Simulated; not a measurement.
The elements of this relaxed trial crystal are hidden behind letters.

```
lattice vectors (Å)
   4.5684    0.0000    0.0000
  -2.2842    3.9563    0.0000
   0.0000    0.0000   22.5031
fractional positions
X 0.3333 0.6667 0.0128
X 0.6667 0.3333 0.9872
Z 0.3333 0.6667 0.1299
Z 0.6667 0.3333 0.8701
Z 0.0000 0.0000 0.8240
Z 0.0000 0.0000 0.6968
Z 0.0000 0.0000 0.1760
Z 0.0000 0.0000 0.3032
Z 0.6667 0.3333 0.3495
Z 0.6667 0.3333 0.4769
Z 0.3333 0.6667 0.6505
Z 0.3333 0.6667 0.5231
```

Theory: DFT PBE, scalar-relativistic, plane waves, PAW. Plane waves to 420 eV, a 12×12×2 mesh through Γ for the 12-atom cell and 0.10 eV Gaussian smearing; no spin polarisation.

| Quantity | Value |
| --- | --- |
| Space group | P-3m1 (No. 164) |
| Conventional cell | a = 4.568 Å, c = 22.503 Å |
| Volume per atom | 33.89 Å³ |
| Density | 5.08 g/cm³ |
| Formation energy | +0.12 eV/atom |
| Gap on the 12×12×2 mesh of the 12-atom cell | 0 eV (the bands overlap slightly) |

Energies are uncorrected and count from the elements' standard states at the same level.

Question: X is a p-block element of period 3 and Z is a p-block element of period 5. Which elements are they?

Answer: X = Si, Z = Sn, so the formula is SiSn5. Density times volume gives a mean mass of 5.08 × 33.89/1.6605 = 103.7 u per atom, and this set has 103.6 u. Around Si lie 1 Sn at 2.64 Å and 3 Si at 2.70 Å; around Sn on its first site lie 1 Si at 2.64 Å and 3 Sn at 2.83 Å; around Sn on its second site lie 4 Sn at 2.83–2.86 Å; 3 more sites not described. Other sets within the hints have nearly the same mass, so mass alone doesn't settle it; this one was computed.

The zero gap may come from the functional, which often closes small gaps. A later test with randomly moved atoms came back to the same energy, though modes that don't fit the test's cell weren't probed.

Of two of the runs behind this (PBE cell relaxation; inputs of 12 atoms), the shorter took 15 s of wall time and the longer 2.1 min, on one thread of AMD EPYC 9R45 (Zen 5). Launch command: `dft run input.yaml --threads 1 --pin off --max-ram 2560MiB --backend cpu --events-out ev --progress --plain --runs-dir out`. The hosts were shared, so the times are rough. The program was a development build.
